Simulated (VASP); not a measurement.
ZnSiP2:

```
CELL_PARAMETERS angstrom
3.72184 0.00000 0.00000
0.00000 3.72184 0.00000
0.00000 0.00000 5.44798
ATOMIC_POSITIONS crystal
Zn 0.00000 0.00000 0.00000
P 0.00000 0.50000 0.25772
P 0.50000 0.00000 0.74228
Si 0.50000 0.50000 0.50000
```

The cell was built by a generator and needn't be a form met in nature.

Base run:

| Item | Value |
| --- | --- |
| Program | VASP 6.6.1 |
| Functional | PBE |
| Potentials or basis | VASP PAW PBE potentials, release 64 (Zn, P, Si) |
| Cutoff | 520 eV |
| k mesh | 6 × 6 × 4 |
| Occupations | gaussian, width 0.01 eV |
| Spin | no spin polarisation |

Its results: band gap on the k mesh 0.79 eV, indirect (least direct gap 0.80 eV); pressure 2.0 GPa; largest force 0.025 eV/Å.

**Question.** The run is repeated on the same cell with these changes: functional from PBE to HSE06; k mesh from 6 × 6 × 4 to 4 × 4 × 2. What comes out?

**Answer.** Band gap on the k mesh 1.48 eV, direct; pressure 0.6 GPa; largest force 0.304 eV/Å.

Several settings changed at once, so the effect can't be laid on one alone.

Caveats: some runs use coarse meshes; the PAW data sets were made with another functional, which shifts forces and pressure a little (some runs).

A k mesh can miss the band edges.

Wall-clock times with 4 atoms in the input: PBE single point, 38 s; HSE06 single point, 11 min. They ran on one MPI rank of Intel Xeon Platinum 8488C (Sapphire Rapids). Launch command: `mpirun -np 1 vasp_std > vasp.out`. Each time covers all that its run computed. The hosts were shared with other jobs, which can slow a run.
